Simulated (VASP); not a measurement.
Runs of VASP 6.6.1 on TaO2. The structure is trigonal, space group R-3m (No. 166). Conventional cell: a = 3.056 Å, b = 3.056 Å, c = 13.860 Å, α = 90.00°, β = 90.00°, γ = 120.00°. Ta (site symmetry -3m) is surrounded by 6 O at 2.09 Å. Around O (site symmetry 3m) lie 3 Ta at 2.09 Å. The cell was built by a generator and needn't be a form met in nature.

```csv
level,potentials or basis,spin,U,fixed moment (μB),gap on the mesh (eV),pressure (GPa),moment (μB),largest force (eV/Å)
PBE+U,"VASP PAW PBE potentials, release 64 (Ta_pv, O)","collinear, ferromagnetic start",Ta d U = 2 eV,-,none,2.8,0.52,0.40
PBE+U,"VASP PAW PBE potentials, release 64 (Ta_pv, O)",off,Ta d U = 2 eV,-,none,2.3,-,0.25
PBE+U,"VASP PAW PBE potentials, release 64 (Ta_pv, O)","collinear, random start",Ta d U = 5 eV,-,none,9.8,0.93,0.29
PBE+U,"VASP PAW PBE potentials, release 64 (Ta_pv, O)","collinear, zero start",Ta d U = 5 eV,-,none,7.7,0.00,(b)
PBE+U,"VASP PAW PBE potentials, release 64 (Ta_pv, O)","collinear, zero start",Ta d U = 2 eV,-,none,2.3,0.00,0.25
PBE+U,"VASP PAW PBE potentials, release 64 (Ta_pv, O)","collinear, ferromagnetic start",Ta d U = 2 eV,0,-,2.3,0.00,0.25
LDA+U,"VASP PAW LDA potentials, release 64 (Ta_pv, O)","collinear, ferromagnetic start",Ta d U = 2 eV,-,none,(a),0.15,0.88
PBE+U,"VASP PAW PBE potentials, release 64 (Ta_pv, O)","collinear, random start",Ta d U = 2 eV,-,none,2.8,0.52,0.40
PBE+U,"VASP PAW PBE potentials, release 64 (Ta_pv, O)","collinear, ferromagnetic start",Ta d U = 5 eV,-,none,9.8,0.93,0.29
PBE+U,"VASP PAW PBE potentials, release 64 (Ta_pv, O)","collinear, ferromagnetic start",Ta d U = 5 eV,2,-,21.0,2.00,0.88
```

Alike in all rows: task single point; cell as given; k mesh 7 × 7 × 7; cutoff (eV) 520; smearing gaussian 0.05 eV.

Task: Estimate the missing entries.

Result: (a) -9.2; (b) 0.06.

Caveats: the total moment is fixed, so each spin has its own Fermi level (some runs); an odd number of electrons without spin polarisation forces a metal (some runs); a magnetic or distorted state may lie lower (some runs); U without spin polarisation on a metal has little footing (some runs); the moment is held away from its start (some runs).

A k mesh can miss the band edges, and the runs leave out spin-orbit coupling on Ta.

A gap of «none» marks a metal or a gap under the smearing width.

Wall-clock times with 3 atoms in the input: PBE+U single point (9 runs), 42 s to 3.7 min each; LDA+U single point, 99 s. They ran on one MPI rank of Intel Xeon 6975P-C (Granite Rapids). Launch command: `mpirun -np 1 vasp_std > vasp.out`. The times give a sense of scale, and aren't a controlled comparison. The hosts were shared, so the times are rough.
